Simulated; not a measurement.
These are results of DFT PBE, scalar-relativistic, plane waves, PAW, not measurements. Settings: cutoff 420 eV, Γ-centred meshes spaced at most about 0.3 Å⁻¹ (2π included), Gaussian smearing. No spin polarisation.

Temperature and zero-point effects are left out.

Task: Which of these relaxed structures of Rb₃NbS₃ is the lowest in energy?
A.

```
CELL_PARAMETERS angstrom
11.53006 0.00000 0.00000
-5.76503 9.98532 0.00000
0.00000 0.00000 6.33203
ATOMIC_POSITIONS crystal
Rb 0.22968 0.00000 0.00000
Rb 0.00000 0.22968 0.00000
Rb 0.77032 0.77032 0.00000
Nb 0.00000 0.00000 0.50000
S 0.19787 0.00000 0.50000
S 0.00000 0.19787 0.50000
S 0.80213 0.80213 0.50000
```

B.

```
CELL_PARAMETERS angstrom
5.62157 3.24562 2.26245
-5.62157 3.24562 2.26245
0.00000 -6.49123 2.26245
ATOMIC_POSITIONS crystal
Rb 0.53235 0.53235 0.13087
Rb 0.53235 0.13087 0.53235
Rb 0.13087 0.53235 0.53235
Nb 0.89531 0.89531 0.89531
S 0.66851 0.02005 0.02005
S 0.02005 0.02005 0.66851
S 0.02005 0.66851 0.02005
```

Result: B. The other, A, lies 192 meV/atom higher. Forms: B R3m; A P-62m. Counting S atoms around Nb and Rb (those within 1.25 times the shortest such distance or 1.15 times the sum of covalent radii): B has Rb 6, Nb 3; A has Rb 2, Nb 3. Both come from invented guesses.

Weakly bound directions are ill-defined at this level, which has no dispersion term (P-62m), and this can change margins and order among such cells. Cells relaxed within their symmetry can be saddle points. Some structure types and database cells were kept out of the candidates from the start, so a known form may be missing.
